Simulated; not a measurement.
Free-standing sheets of the MOX type (trial structures, which may not exist), each relaxed and isolated along c. One member:

```
La O F
1.0
     3.79099    0.00000    0.00000
     0.00000    3.79099    0.00000
     0.00000    0.00000   34.00000
La O F
2 2 2
Cartesian
  0.0000 1.8955 18.3408
  1.8955 0.0000 15.6592
  0.0000 0.0000 17.0000
  1.8955 1.8955 17.0000
  1.8955 0.0000 19.3275
  0.0000 1.8955 14.6725
```

Computed with DFT PBE+D3(BJ), scalar-relativistic, plane waves, PAW. Cutoff 420 eV, Γ-centred meshes, Gaussian smearing of 0.02 eV, no spin polarisation.

```
sheet  atoms  top / bottom atoms  a (Å)  b (Å)  thickness (Å)
 LaOF      6               F / F  3.791  3.791           4.65
LuBrO      6             Br / Br  3.752  3.752           5.58
LuClO      6             Cl / Cl  3.697  3.697           5.28
```

Q: What gaps do they have, and where do the levels lie against the vacuum (top / bottom face where they differ)?

A: 
```csv
sheet,gap,gap with spin-orbit coupling,valence top under vacuum (eV),conduction bottom under vacuum (eV)
LaOF,4.12 eV,4.13 eV,5.58,1.46
LuBrO,4.41 eV,4.26 eV,7.17,2.76
LuClO,4.58 eV,4.54 eV,7.19,2.60
```

Q: If LaOF and LuBrO are stacked with their vacuum levels aligned and no charge moved, which band alignment results?

A: LaOF's valence top lies 1.59 eV above LuBrO's, and its conduction bottom 1.30 eV above: type II (staggered): holes would gather in LaOF and electrons in LuBrO. A real stack adds strain and an interface dipole, and these are Kohn-Sham levels.

Sheets with gaps under 0.05 eV or doubtful band edges, and those with a partly filled f shell but no U, are left out.

Levels against the vacuum are without spin-orbit coupling. In sheets with La, Th or Ac empty f levels come out too low without a Hubbard U and can form the conduction band's edge or flat bands above it.

Spin-orbit coupling narrows the gap most in LuBrO, by 0.14 eV.

Wall time of the runs with 6 atoms in the input: PBE+D3(BJ) single point (3 runs), 28 to 55 s each; PBE+D3(BJ) single point with spin-orbit coupling (3 runs), 3.5 to 6.1 min each. They ran on 2 to 4 threads of Arm Neoverse V2. Launch command of the longest: `dft run input.yaml --threads 2 --pin off --max-ram 5632MiB --backend cpu --events-out ev --progress --plain --runs-dir out`. This isn't a like-for-like benchmark. The hosts were shared with other jobs. The program was a development build.
